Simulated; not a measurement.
## Infrared modes and screening in Zr₃SiO₈ (tetragonal HfO2 sites, Pmm2)

Perturbation theory with PBEsol on the PBEsol cell, ground state and force constants on a 6×4×4 mesh. The cell comes from a prototype generator: it can be a known phase or a hypothetical one. Spin polarisation is off.

It is orthorhombic, Pmm2 (No. 25); conventional cell a = 3.457 Å, b = 7.013 Å, c = 5.340 Å, 10.79 Å³ an atom. Zr has 7 O at 1.90–2.50 Å; Zr has 8 O at 2.02–2.33 Å; O has 1 Si at 1.71 Å and 3 Zr at 2.21–2.50 Å; O has 3 Zr at 2.01–2.32 Å; O has 4 Zr at 2.02–2.32 Å; O has 4 Zr at 2.09–2.33 Å; Si has 4 O at 1.71–1.86 Å; O has 2 Si at 1.86 Å (further sites aren't listed).

```yaml
crystal:
  lattice:
    - [3.45665, 0.00000, 0.00000]
    - [0.00000, 7.01261, 0.00000]
    - [0.00000, 0.00000, 5.34026]
  atoms:
    - { symbol: Zr, position: [0.00000, 0.75482, 0.99524] }
    - { symbol: Zr, position: [0.50000, 0.00000, 0.48053] }
    - { symbol: O, position: [0.50000, 0.71676, 0.66091] }
    - { symbol: O, position: [0.50000, 0.75775, 0.18601] }
    - { symbol: O, position: [0.00000, 0.00000, 0.28634] }
    - { symbol: O, position: [0.00000, 0.00000, 0.77257] }
    - { symbol: Zr, position: [0.00000, 0.24518, 0.99524] }
    - { symbol: Si, position: [0.50000, 0.50000, 0.51503] }
    - { symbol: O, position: [0.50000, 0.28324, 0.66091] }
    - { symbol: O, position: [0.50000, 0.24225, 0.18601] }
    - { symbol: O, position: [0.00000, 0.50000, 0.38701] }
    - { symbol: O, position: [0.00000, 0.50000, 0.87419] }
```

Optical modes without the longitudinal term:

| ω (cm⁻¹) | degeneracy | IR intensity, summed over the level ((D/Å)²/amu) |
| --- | --- | --- |
| 78 | 1 | 29.35 |
| 85 | 1 | 2.63 |
| 109 | 1 | 0.00 |
| 110 | 1 | 2.07 |
| 127 | 1 | 2.05 |
| 150 | 1 | 1.31 |
| 152 | 1 | 7.61 |
| 156 | 1 | 25.72 |
| 209 | 1 | 13.64 |
| 236 | 1 | 2.39 |
| 251 | 1 | 0.25 |
| 272 | 1 | 0.03 |
| 283 | 1 | 13.63 |
| 339 | 1 | 16.86 |
| 339 | 1 | 0.74 |
| 346 | 1 | 0.00 |
| 362 | 1 | 39.93 |
| 396 | 1 | 8.97 |
| 402 | 1 | 21.32 |
| 440 | 1 | 16.15 |
| 451 | 1 | 0.12 |
| 457 | 1 | 7.16 |
| 524 | 1 | 3.17 |
| 536 | 1 | 44.68 |
| 557 | 1 | 58.10 |
| 564 | 1 | 0.04 |
| 615 | 1 | 0.01 |
| 638 | 1 | 0.00 |
| 639 | 1 | 0.01 |
| 708 | 1 | 1.54 |
| 713 | 1 | 2.58 |
| 746 | 1 | 6.85 |
| 874 | 1 | 34.72 |

All optical modes at Γ are real, from 78 to 874 cm⁻¹ without the longitudinal term; this says nothing of other wave vectors. With the long-range field the highest mode reaches 976 cm⁻¹. Of the real levels 30 are infrared active, the strongest at 557 cm⁻¹.

ε∞: 5.41, 5.46 and 4.80 along x, y and z. With the ions relaxed, ε⁰ is 102, 36 and 20 along x, y and z. Born charges, averaged over directions: Zr +5.31 to +5.46, O -2.77 to -2.13, Si +4.27 e. The program notes that the ground state's band table doesn't vouch for all the bands that the response reads.

For comparison, on the r2SCAN cell the mean ε∞ is 4.68 with r2SCAN (ground state on 6×4×4; least gap 3.47 eV).

Time and hardware: 7 timed runs behind this took 11 to 68 s of wall time each (median 51 s), on one NVIDIA H100 GPU, with 2 threads of AMD EPYC 7R13 (Zen 3). For example: PBE band structure (12 atoms), 11 s; r2SCAN single point (12 atoms), 12 s; r2SCAN relaxation (12 atoms), 39 s; PBE relaxation (12 atoms), 51 s; PBEsol phonon run, 54 s; PBEsol relaxation (12 atoms), 61 s. Each time covers all that its run computed. The hosts were shared, and the program was a development build.
